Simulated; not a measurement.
Level of theory: DFT PBE, scalar-relativistic, plane waves, PAW. All cells share a 420 eV cutoff and Γ-centred k meshes spaced at most about 0.3 Å⁻¹ (about 0.25 or finer for metals, 2π included). Spin is collinear in cells that carry moments; the others ran without spin or lost their moments.

Each guess is relaxed in cell and atoms at zero pressure, on a coarse mesh first where it starts far from rest and then on a converged one. The steps can't lower the symmetry of the start, but it can rise. Energies are static (0 K, no zero-point motion).

Two unrelaxed guesses for ScGa3Te:

A.

Space group P-6m2 (No. 187). a = 4.524 Å, b = 4.524 Å, c = 5.585 Å, α = 90.00°, β = 90.00°, γ = 120.00°
| atom | site | symmetry | x | y | z |
| --- | --- | --- | --- | --- | --- |
| Sc | 1b | -6m2 | 0.0000 | 0.0000 | 0.5000 |
| Ga | 2i | 3m. | 0.6667 | 0.3333 | 0.7552 |
| Ga | 1d | -6m2 | 0.3333 | 0.6667 | 0.5000 |
| Te | 1c | -6m2 | 0.3333 | 0.6667 | 0.0000 |

B.

Space group Pm-3m (No. 221). a = 4.721 Å, b = 4.721 Å, c = 4.721 Å, α = 90.00°, β = 90.00°, γ = 90.00°
| atom | site | symmetry | x | y | z |
| --- | --- | --- | --- | --- | --- |
| Sc | 1b | m-3m | 0.5000 | 0.5000 | 0.5000 |
| Ga | 3c | 4/mm.m | 0.0000 | 0.5000 | 0.5000 |
| Te | 1a | m-3m | 0.0000 | 0.0000 | 0.0000 |

**Question.** Do they relax into the same structure? If not, which is lower?

**Answer.** No. A ends lower, by 0.42 eV/atom. A: P-6m2 at 19.8 Å³/atom → P-6m2 at 24.3 Å³/atom; B: Pm-3m at 21.0 Å³/atom → Pm-3m (antiperovskite type) at 30.5 Å³/atom. Counting Ga or Sc atoms around Te (for each partner element, those within 1.25 times its shortest distance or 1.15 times the sum of covalent radii, where it is the nearest in units of that sum or under 1.3; the shortest distance is added where it is long for a bond), the end of A has Te 8 from 3.2 Å and the end of B has Te 12 from 3.8 Å. End of A. Conventional cell: a = 4.701 Å, c = 6.360 Å. Around Sc lie 3 Ga at 2.71 Å and 6 Ga at 3.11 Å; Ga on a site of symmetry 3m is surrounded by 4 Ga at 3.05–3.11 Å, 3 Sc at 3.11 Å, 3 Te at 3.18 Å and 1 Ga at 3.31 Å; around Te lie 8 Ga at 3.18 Å; 1 more site not described. End of B. Conventional cell: a = 5.341 Å. Around Sc lie 6 Ga at 2.67 Å; Ga has 2 Sc at 2.67 Å, 4 Te at 3.78 Å and 8 Ga at 3.78 Å; Te is surrounded by 12 Ga at 3.78 Å (long contacts).

Ends held by symmetry can be saddle points. Neither end is the lowest form computed: that has space group P6/mmm (No. 191) and lies 182 meV/atom below the better end. Spin–orbit coupling, which can matter for Te, is left out. The magnetic state reached may not be the lowest. Some structure types and database cells were kept out of the candidates from the start, so a known form may be missing.
